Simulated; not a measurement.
**AgI: a single-point run**

Aim: a sound single-point run of AgI. The structure is shown as the input types it. The cell is built on a prototype (rocksalt) and needn't be the phase found in nature.

Computed with an electronic-structure code (density functional or hybrid calculation with the settings of its input, plane waves (as first typed), unless a step's input says otherwise).

3 further runs of the same task are left out: 3 that didn't finish.

### 1 Starting point

It takes space group Fm-3m (No. 225, cubic). The conventional cell has a = 6.125 Å, b = 6.125 Å, c = 6.125 Å, α = 90.00°, β = 90.00°, γ = 90.00°. Ag (site symmetry m-3m) is surrounded by 6 I at 3.06 Å. Around I (site symmetry m-3m) lie 6 Ag at 3.06 Å.

Coordinates:

```xyz
2
Lattice="0.0000 3.0626 3.0626 3.0626 0.0000 3.0626 3.0626 3.0626 0.0000" Properties=species:S:1:pos:R:3 pbc="T T T"
Ag    0.0000    0.0000    0.0000
I     3.0626    3.0626    3.0626
```

### 2 The calculation

input.yaml

```yaml
crystal:
  lattice:
    - [0.0, 3.0625534569, 3.0625534569]
    - [3.0625534569, 0.0, 3.0625534569]
    - [3.0625534569, 3.0625534569, 0.0]
  atoms:
    - { symbol: Ag, position: [0.0, 0.0, 0.0] }
    - { symbol: I, position: [0.5, 0.5, 0.5] }
kpoints:
  mp_grid: { grid: [6, 6, 6] }
hamiltonian:
  xc: r2scan
scf:
  occupations: { method: fixed }
  n_extra_bands: 4
  max_iter: 93
output:
  forces: true
  stress: true
  eigenvalues: true
basis:
  ecutrho_ratio: 1
```

Started as:

```sh
> dft run input.yaml --threads 4 --pin off --max-ram 3686MiB --backend cpu --events-out ev --progress --plain --runs-dir out
```

**Question.** How will this run end, and is anything wrong with its input?

The run converged and reported no error, with warnings (cutoff below recommended). Its log warns: «basis.ecutrho_ratio = 1 (ecutrho = 500 eV) is below the records' recommended 2000 eV»

The suspect setting: basis.ecutrho_ratio is 1. The grid or cutoff for the density and potential is too coarse for the wavefunction basis: a density holds Fourier components up to twice the waves' wavevector.

The test: delete basis.ecutrho_ratio (the default then holds).

Cost: of two timed runs behind this (inputs of 2 atoms), the shorter needed 2.9 s of wall time and the longer 3.9 s, on 4 threads (processor not recorded). For example: r2SCAN single point, 3.9 s. The program was a development build.
